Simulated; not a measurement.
An ordered 4-atom cell of Rb2BrF on the rocksalt lattice (R-3m), relaxed with r2SCAN: 9 runs, each a construction of maximally localised Wannier functions. The symmetry is R-3m (No. 166, trigonal); a = 4.383 Å, c = 22.061 Å in the conventional setting, 30.58 Å³ an atom. F has 6 Rb at 2.92 Å; Br has 6 Rb at 3.36 Å; Rb has 3 F at 2.92 Å and 3 Br at 3.36 Å. The cell comes from a prototype generator: it can be a known phase or a hypothetical one. Spin polarisation is off.

```
CELL_PARAMETERS angstrom
2.19145 1.26524 7.35372
-2.19145 1.26524 7.35372
0.00000 -2.53047 7.35372
ATOMIC_POSITIONS crystal
F 0.00000 0.00000 0.00000
Br 0.50000 0.50000 0.50000
Rb 0.26707 0.26707 0.26707
Rb 0.73293 0.73293 0.73293
```

Windows count from the top of the filled bands; a dash means that no such window was set (without an outer window there is no disentanglement). Rows marked drawn have settings drawn at random (some not listed).

```csv
functional,SCF mesh,trial orbitals,functions,mesh,window (eV),frozen (eV),settings,Ω total (Å²),Ω invariant (Å²),largest spread (Å²),least projectability,"interpolation miss of the model's filled bands (eV, to the nearest computed level)"
PBE,6×6×6,"F s, F p, Br s, Br p",8,4×4×4,–,–,chosen,8.42,7.27,1.55,0.94,0.011
r2SCAN,6×6×6,"F p, Br p",6,4×4×4,–,–,chosen,7.78,7.76,1.90,0.98,0.007
HSE06,4×4×4,"F s, F p, Br s, Br p",8,4×4×4,–,–,chosen,8.22,7.07,1.51,0.95,–
HSE06,4×4×4,"F p, Br p",6,4×4×4,–,–,chosen,7.79,7.76,1.90,0.98,–
PBE,6×6×6,"F p, Br p",6,7×7×7,–,–,drawn,8.31,8.30,2.01,0.97,0.001
PBE,6×6×6,"F s, F p, Br s, Br p (loose tolerance)",8,4×4×4,–,–,drawn,8.42,7.27,1.55,0.94,0.010
```

Q: Estimate from these rows what the further settings give.
```
functional  SCF mesh        trial orbitals  functions   mesh  window (eV)  frozen (eV)  settings
    r2SCAN     6×6×6  F s, F p, Br s, Br p          8  4×4×4            –            –    chosen
       PBE     6×6×6             F p, Br p          6  4×4×4            –            –    chosen
       PBE     6×6×6  F s, F p, Br s, Br p          8  6×6×6            –            –    chosen
```

A:
```tsv
functional	SCF mesh	trial orbitals	functions	mesh	window (eV)	frozen (eV)	settings	Ω total (Å²)	Ω invariant (Å²)	largest spread (Å²)	least projectability	interpolation miss of the model's filled bands (eV, to the nearest computed level)
r2SCAN	6×6×6	F s, F p, Br s, Br p	8	4×4×4	–	–	chosen	8.21	7.06	1.51	0.94	0.010
PBE	6×6×6	F p, Br p	6	4×4×4	–	–	chosen	7.97	7.95	1.94	0.97	0.009
PBE	6×6×6	F s, F p, Br s, Br p	8	6×6×6	–	–	chosen	8.69	7.56	1.60	0.94	0.001
```

For F s, F p, Br s, Br p with PBE the spread goes 8.42 Å² (4×4×4), 8.69 Å² (6×6×6): finite differences on a coarse mesh understate it.

Spin-orbit coupling is left out.

Cost: 9 timed runs behind this (inputs of 4 atoms) took 6.3 s to 3.3 min of wall time each (median 9.7 s), on 4 threads of Arm Neoverse N1. Launch command: `dft run input.yaml --threads 4 --pin off --max-ram 3686MiB --backend cpu --events-out ev --progress --plain --runs-dir out`. The hosts were shared, and the program was a development build.
